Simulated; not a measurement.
# Rb2PtC2: the cost of one run

Method: DFT PBE, scalar-relativistic, plane waves, PAW, unless a step names another level.

5 further runs of the same task are left out: 5 set aside as unsound or not needed.

## (1) The system as given

It takes space group P-3m1 (No. 164, trigonal). Conventional cell: a = 5.472 Å, b = 5.472 Å, c = 5.237 Å, α = 90.00°, β = 90.00°, γ = 120.00°. Rb (site symmetry 3m) is surrounded by 6 C at 3.21 to 3.64 Å and 3 Pt at 3.47 Å. Around Pt (site symmetry -3m) lie 2 C at 1.98 Å. Around C (site symmetry 3m) lie 1 C at 1.28 Å.

Structure file:

```xyz
5
Lattice="5.4724 0.0000 0.0000 -2.7362 4.7393 0.0000 0.0000 0.0000 5.2369" Properties=species:S:1:pos:R:3 pbc="T T T"
Rb    0.0000    3.1595    4.0581
Rb    2.7362    1.5798    1.1788
Pt    0.0000    0.0000    2.6184
C     0.0000    0.0000    4.5993
C     0.0000    0.0000    0.6376
```

It came out lowest among 20 distinct ends of the trial cells. At a tolerance of 0.02 Å it has space group P-3m1 (No. 164).

## (2) A stricter relaxation, on the response runs' mesh and smearing

Contents of input.yaml:

```yaml
crystal:
  lattice:
    - [5.4724393797, 0.0, 0.0]
    - [-2.7362196899, 4.7392715235, 0.0]
    - [0.0, 0.0, 5.2368659642]
  atoms:
    - { symbol: Rb, position: [0.3333333333, 0.6666666667, 0.7749078794] }
    - { symbol: Rb, position: [0.6666666667, 0.3333333333, 0.2250921206] }
    - { symbol: Pt, position: [0.0, 0.0, 0.5] }
    - { symbol: C, position: [0.0, 0.0, 0.8782551513] }
    - { symbol: C, position: [0.0, 0.0, 0.1217448487] }
basis:
  ecutwfc: 420
kpoints:
  mp_grid: { grid: [6, 6, 6] }
hamiltonian:
  xc: pbe
scf:
  occupations: { method: fixed }
output:
  forces: true
  stress: true
  eigenvalues: true
relax:
  adjacent_minimum: "off"
  f_tol: 0.001
  max_steps: 60
  cell: { stress_tol: 0.01 }
```

Command:

```bash
$ dft run input.yaml --threads 3 --pin off --max-ram 7680MiB --backend cpu --events-out ev --progress --plain --runs-dir out
```

Q: Estimate wall time and peak memory on 3 threads of Arm Neoverse V1, shared host.

About 7.7 s, with a peak of 0.48 GiB.
